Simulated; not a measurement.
# CsHg₂, a known structure type with other elements, at an estimated volume

```
Hg Cs
1.0
     4.42242    0.00000    0.00000
     0.00000    4.42242    0.00000
     0.00000    0.00000    9.05772
Hg Cs
4 2
Direct
  0.00000 0.50000 0.33000
  0.50000 0.00000 0.67000
  0.00000 0.00000 0.00000
  0.50000 0.50000 0.00000
  0.00000 0.50000 0.73500
  0.50000 0.00000 0.26500
```

Single point with PBE, no spin polarisation. Cutoff 420 eV, PAW datasets, 8×8×4 Γ-centred k mesh, fermi-dirac filling (width 0.1 eV).

**Electronic structure.** It is a metal, with about 3.1 states/eV a cell as the mean within 0.25 eV of the Fermi level.
**Forces.** The largest is on Cs5 (and as large on other atoms): 0.96 eV/Å, components (0.00, 0.00, -0.96). It makes 79° with the line to a nearest neighbour, Hg2 at 3.18 Å.
**Formation energy.** 0.25 eV an atom against the elements' usual phases (free molecules for gases, crystals otherwise, with no correction for O₂ or N₂), so at this geometry it isn't bound against them. Relaxing would lower it.
**Stress.** The pressure is 11.9 GPa (compression positive), so with the atoms held at these fractions the cell would first expand; the forces are large, so a full relaxation may end otherwise. The principal stresses 9.0, 13.3, 13.3 GPa differ, so its shape would change too.
**Contacts.** Hg–Hg at 3.13 Å: least valence density 0.19 e/Å³ and ELF 0.19 there. Hg–Cs at 3.18 Å: least valence density 0.17 e/Å³ and ELF 0.13 there. Both are smooth PAW fields, read partly inside the augmentation spheres.
**Charges.** Bader charges in e: Cs +0.59, Hg -0.33 to -0.26. In the mean Cs gives up most and Hg takes most.

Origin: a known structure type with other elements, at an estimated volume, so it need not be a known compound.

The run behind this (6 atoms in its input) took 96 s of wall time on one thread (processor not recorded). The command was `dft run input.yaml --threads 1 --pin off --max-ram 2560MiB --backend cpu --events-out ev --progress --plain --runs-dir out`. The program was a development build.
